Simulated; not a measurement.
# Mo started on a Sr site in rocksalt SrO, 64 atoms, charge +2

Method: DFT, PBEsol, PAW, plane waves.

Command:

```sh
dft run in.yaml --threads 8 --pin off --max-ram 118750MiB --runs-dir r --events-out ev --progress --plain --backend cuda --devices 0, --max-vram 170GiB
```

The input less its lattice and atoms (starting moments on atoms near the defect: 2 μB in all):

```yaml
crystal:
  symmetry: { detect: false }
kpoints:
  mp_grid: { grid: [1, 1, 1], shift: [0.25, 0.25, 0.25] }
hamiltonian:
  xc: pbesol
total_charge: 2
magnetization:
  spin_polarized: true
scf:
  occupations: { method: fermi_dirac, width: 0.01 }
relax:
  f_tol: 0.03
  max_steps: 80
  escape_saddle: false
  adjacent_minimum: "off"
output:
  forces: true
  eigenvalues: true
  populations: true
  charged_corrections: { epsilon: 14.5 }
```

Start:

```xyz
64
Lattice="10.2455 0.0000 0.0000 0.0000 10.2455 0.0000 0.0000 0.0000 10.2455" Properties=species:S:1:pos:R:3 pbc="T T T"
O     2.5629   10.2325    0.0167
O     2.5340    0.0016    5.1441
O     2.5575    5.1081   10.2397
O     2.5744    5.1145    5.1306
O     7.7183   10.2296   10.2186
O     7.6991    0.0222    5.1137
O     7.6818    5.1198   10.2281
O     7.6775    5.1438    5.1274
O    10.2240    2.5599   10.2323
O     0.0103    2.5450    5.1244
O    10.2361    7.6884   10.2307
O     0.0064    7.6968    5.1484
O     5.1144    2.5835    0.0025
O     5.0988    2.5519    5.1255
O     5.1139    7.6905   10.2435
O     5.0983    7.6914    5.0964
O    10.2254    0.0039    2.5590
O     0.0078   10.2419    7.6541
O     0.0410    5.0714    2.5562
O    10.2283    5.1366    7.6497
O     5.1202    0.0115    2.5752
O     5.1157   10.2370    7.6464
O     5.0753    5.0854    2.5469
O     5.0682    5.1297    7.6941
O     2.5410    2.5328    2.5697
O     2.5929    2.5477    7.6912
O     2.6134    7.7061    2.5611
O     2.5443    7.7258    7.6739
O     7.6617    2.5911    2.5444
O     7.7040    2.5670    7.7163
O     7.6497    7.6958    2.5350
O     7.6905    7.6864    7.7116
Sr   10.2366   10.2343    0.0137
Sr    0.0045   10.2443    5.1584
Sr   10.2184    5.1233    0.0107
Sr    0.0146    5.1338    5.1086
Sr    5.1316    0.0101   10.2409
Sr    5.1312   10.2344    5.1286
Sr    5.0974    5.1349   10.2373
Sr    2.5943    2.6122    0.0212
Sr    2.5360    2.5535    5.1269
Sr    2.5809    7.6833    0.0065
Sr    2.5531    7.6550    5.1494
Sr    7.7046    2.5854   10.2402
Sr    7.6832    2.5618    5.1166
Sr    7.7016    7.7047   10.2177
Sr    7.6942    7.7103    5.1212
Sr    2.5467   10.2436    2.5386
Sr    2.5979   10.2369    7.6834
Sr    2.5477    5.1109    2.5496
Sr    2.5547    5.0812    7.7067
Sr    7.6688    0.0061    2.5853
Sr    7.6917    0.0399    7.6531
Sr    7.6825    5.1300    2.5503
Sr    7.6862    5.1171    7.7140
Sr    0.0168    2.5412    2.5672
Sr   10.2250    2.5192    7.6812
Sr   10.2110    7.7079    2.5703
Sr   10.2439    7.6930    7.6813
Sr    5.1241    2.5362    2.5474
Sr    5.1336    2.5610    7.6875
Sr    5.1335    7.6550    2.5601
Sr    5.1794    7.6735    7.6768
Mo    5.1344    5.1231    5.0943
```

Steps:

| step | energy less the first (eV) | largest force component (eV/Å) |
| --- | --- | --- |
| start | 0.000 | 2.108 |
| 1 | -2.623 | 1.980 |
| 2 | -4.148 | 0.841 |
| 3 | -4.328 | 0.719 |
| 4 | -4.495 | 0.118 |
| 5 | -4.504 | 0.086 |
| 6 | -4.505 | 0.117 |
| 7 | -4.506 | 0.007 |
| 8 | -4.506 | 0.007 |

A structure on the way, about -4.15 eV from the start:

```
O Sr Mo
1.0
    10.24549    0.00000    0.00000
     0.00000   10.24549    0.00000
     0.00000    0.00000   10.24549
O Sr Mo
32 31 1
Direct
  0.25161 0.99959 0.00083
  0.25281 0.99989 0.50079
  0.25290 0.49935 0.99984
  0.28750 0.49932 0.49994
  0.75008 0.99990 0.99868
  0.74675 0.00119 0.49931
  0.74641 0.50007 0.99951
  0.71181 0.50083 0.49934
  0.99937 0.25110 0.99936
  0.99976 0.25345 0.50006
  0.99976 0.74892 0.00024
  0.99938 0.74633 0.49998
  0.49962 0.25417 0.99994
  0.49936 0.28494 0.49970
  0.49974 0.74711 0.99923
  0.49962 0.71578 0.49900
  0.99870 0.99917 0.25056
  0.99998 0.00017 0.74798
  0.00083 0.49852 0.25317
  0.99898 0.50016 0.74468
  0.50016 0.00033 0.25350
  0.50057 0.99974 0.74510
  0.49884 0.49863 0.28422
  0.49829 0.50013 0.71751
  0.25022 0.25029 0.25192
  0.25276 0.25139 0.74918
  0.25242 0.74874 0.25149
  0.25112 0.74959 0.74824
  0.74747 0.25312 0.25138
  0.74948 0.25200 0.74919
  0.74809 0.74900 0.25103
  0.74859 0.74892 0.74865
  0.00022 0.99995 0.99998
  0.00085 0.99990 0.50103
  0.99928 0.50014 0.00022
  0.00051 0.49998 0.49981
  0.50045 0.00026 0.99969
  0.49943 0.99921 0.49973
  0.49946 0.50050 0.99915
  0.24909 0.24889 0.00060
  0.24813 0.24743 0.50025
  0.24909 0.75181 0.99985
  0.24881 0.75088 0.50102
  0.75188 0.24909 0.00001
  0.75115 0.24912 0.49947
  0.75185 0.75274 0.99903
  0.75135 0.75224 0.50005
  0.24834 0.99925 0.24800
  0.25001 0.99950 0.75211
  0.24795 0.49975 0.24830
  0.24831 0.49891 0.75206
  0.75084 0.00042 0.24884
  0.75176 0.00158 0.75062
  0.75089 0.50028 0.24779
  0.75132 0.49991 0.75194
  0.00049 0.24740 0.24853
  0.00003 0.24728 0.75178
  0.99928 0.75247 0.24846
  0.00055 0.75188 0.75174
  0.49944 0.24790 0.24838
  0.50025 0.24920 0.75118
  0.49992 0.75061 0.24839
  0.50128 0.75063 0.75075
  0.49948 0.49956 0.49848
```

End:

```
O Sr Mo
1.0
    10.24549    0.00000    0.00000
     0.00000   10.24549    0.00000
     0.00000    0.00000   10.24549
O Sr Mo
32 31 1
Direct
  0.25158 0.00001 0.99984
  0.25674 0.00010 0.49983
  0.25501 0.50001 0.99983
  0.29649 0.50017 0.49990
  0.74825 0.00000 0.99985
  0.74307 0.99996 0.49985
  0.74483 0.50000 0.99988
  0.70300 0.50011 0.50004
  0.99992 0.25166 0.99984
  0.99997 0.25684 0.49983
  0.99990 0.74835 0.99984
  0.99984 0.74318 0.49984
  0.49992 0.25511 0.99983
  0.49987 0.29716 0.49988
  0.49992 0.74489 0.99988
  0.49983 0.70363 0.50003
  0.99992 0.00001 0.25210
  0.99991 0.00002 0.74756
  0.99991 0.50001 0.25677
  0.99992 0.50002 0.74297
  0.49992 0.99999 0.25679
  0.49993 0.00002 0.74297
  0.49984 0.49998 0.28174
  0.49995 0.50009 0.71950
  0.25156 0.25168 0.25236
  0.25156 0.25166 0.74726
  0.25157 0.74833 0.25236
  0.25153 0.74840 0.74728
  0.74820 0.25170 0.25242
  0.74828 0.25167 0.74726
  0.74825 0.74833 0.25241
  0.74831 0.74839 0.74733
  0.99990 0.00001 0.99983
  0.99992 0.00003 0.49985
  0.99992 0.49999 0.99989
  0.00033 0.49999 0.49986
  0.49992 0.99999 0.99987
  0.49993 0.99911 0.49987
  0.49992 0.49997 0.99876
  0.24936 0.24943 0.99983
  0.25142 0.25135 0.49979
  0.24936 0.75059 0.99984
  0.25124 0.74861 0.49983
  0.75048 0.24944 0.99986
  0.74845 0.25144 0.49983
  0.75051 0.75060 0.99984
  0.74862 0.74851 0.49988
  0.24976 0.99999 0.24897
  0.24977 0.00001 0.75069
  0.25352 0.50000 0.25049
  0.25327 0.50000 0.74908
  0.75004 0.99999 0.24903
  0.75010 0.00003 0.75069
  0.74635 0.50001 0.25057
  0.74665 0.50002 0.74905
  0.99992 0.24984 0.24901
  0.99993 0.24983 0.75067
  0.99989 0.75017 0.24900
  0.99993 0.75023 0.75072
  0.49989 0.25358 0.25058
  0.49991 0.25333 0.74900
  0.49991 0.74631 0.25050
  0.49995 0.74657 0.74910
  0.49988 0.50010 0.49997
```

Self-consistency was reached.

Time: 17 s of wall time on one NVIDIA GB200 with 8 processor threads, on a host shared with other runs; peak host memory 2 GiB.

Problem. How much energy did the relaxation gain, and which atom moved most?

Solution. 4.51 eV in 8 steps, from a start with small random displacements; atom 14 (O) moved 0.49 Å, the median atom 0.05 Å (drift of the whole cell removed).

The moment started at 2 μB and ended at 2.0 μB; no other spin state is shown. The one k point has no symmetry partners, which can distort the end along one axis.
